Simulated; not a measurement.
All numbers below come from DFT PBE, scalar-relativistic, plane waves, PAW. Cutoff 420 eV, Γ-centred meshes of about 0.25 Å⁻¹ or finer for metals and 0.3 Å⁻¹ for insulators (2π included), Gaussian smearing. Collinear spin where magnetic atoms keep a moment.

These are static total energies at zero pressure.

Two relaxed structures of MnGe5:

A. (ferromagnetic moments up to 3.4 μB)

```
Mn Ge
1.0
     4.90904    0.00000    0.00000
    -2.45452    4.25135    0.00000
     0.00000    0.00000    5.26040
Mn Ge
1 5
Direct
  0.00000 0.00000 0.00000
  0.33333 0.66667 0.00000
  0.33333 0.66667 0.50000
  0.66667 0.33333 0.50000
  0.66667 0.33333 0.00000
  0.00000 0.00000 0.50000
```

B. (ferromagnetic moments up to 2.3 μB)

```
Mn Ge
1.0
     4.33591    0.00000    0.00000
     0.00000    4.33591    0.00000
     0.00000    0.00000    6.11835
Mn Ge
1 5
Direct
  0.00000 0.00000 0.00000
  0.00000 0.50000 0.77694
  0.50000 0.50000 0.50000
  0.50000 0.00000 0.77694
  0.00000 0.50000 0.22306
  0.50000 0.00000 0.22306
```

Problem. Which form is favoured at zero pressure, and by what margin per atom?

Solution. B is lower, by 107 meV/atom. A has space group P6/mmm (No. 191), 18.3 Å³/atom and no gap on its mesh; B has space group P4/mmm (No. 123), 19.2 Å³/atom and no gap. Counting Ge atoms around Mn (those within 1.25 times the shortest such distance or 1.15 times the sum of covalent radii, 1.27 where that leaves under three), A and B both have Mn 8. A holds Ge–Ge chains (shortest 2.63 Å); in B the shortest Ge–Ge distance is 2.73 Å, near bonding range too. The lower one is the more open, so pressure narrows the difference. Even the lower one lies +0.19 eV/atom against the reference forms of the elements (uncorrected), so neither is stable at this level. Both come from trial cells of a structure search, whose lowest cell (I4/mcm, 17.1 Å³/atom) lies 60 meV/atom below the lower of the two.

Another magnetic order may lie lower. Cells relaxed within their symmetry can be saddle points. Some candidate types were left out of the draw beforehand, so a known form may be missing.

Cost: 3 of the runs behind this (PBE cell relaxation; inputs of 6 to 12 atoms) took 2.6 to 16 min of wall time each, on one thread of Arm Neoverse V2. Launch command: `dft run input.yaml --threads 1 --pin off --max-ram 2560MiB --backend cpu --events-out ev --progress --plain --runs-dir out`. The hosts were shared, so the times are rough. The program was a development build.
